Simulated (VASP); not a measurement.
# W: self-consistent run

W, I4/mmm (no. 139), 1 atom in the cell. SCAN; PAW potentials W_sv (PBE set).

What the run is for: stress.

## Input

INCAR:
```
ADDGRID = F ; ALGO = Normal
EDIFF = 1E-7 ; ENCUT = 590
GGA_COMPAT = F ; ISIF = 2
ISMEAR = 1 ; KPAR = 2
LASPH = T ; LCHARG = F
LMIXTAU = T ; LREAL = F
LWAVE = F ; METAGGA = SCAN
NBANDS = 25 ; NELM = 120
PREC = Accurate ; SIGMA = 0.05
```

KPOINTS:
```
Automatic mesh
0
Gamma
  19 19 19
  0 0 0
```

POSCAR:
```
W
1.0
   -1.5823450000      1.5823450000      1.5981684500
    1.5823450000     -1.5823450000      1.5981684500
    1.5823450000      1.5823450000     -1.5981684500
W
1
Direct
    0.0000000000      0.0000000000      0.0000000000
```

Commands:
```
cat potpaw_PBE.64/W_sv/POTCAR > POTCAR
mpirun -np 2 vasp_std > vasp.out
```

## Result

- Pressure (GPa): -6.76
- Gap on the mesh (eV): 0.000
- Fermi level (eV): 10.996

VASP 6.6.1 took 480 s on 2 cores (Intel Xeon Platinum 8488C (Sapphire Rapids)), a shared host.
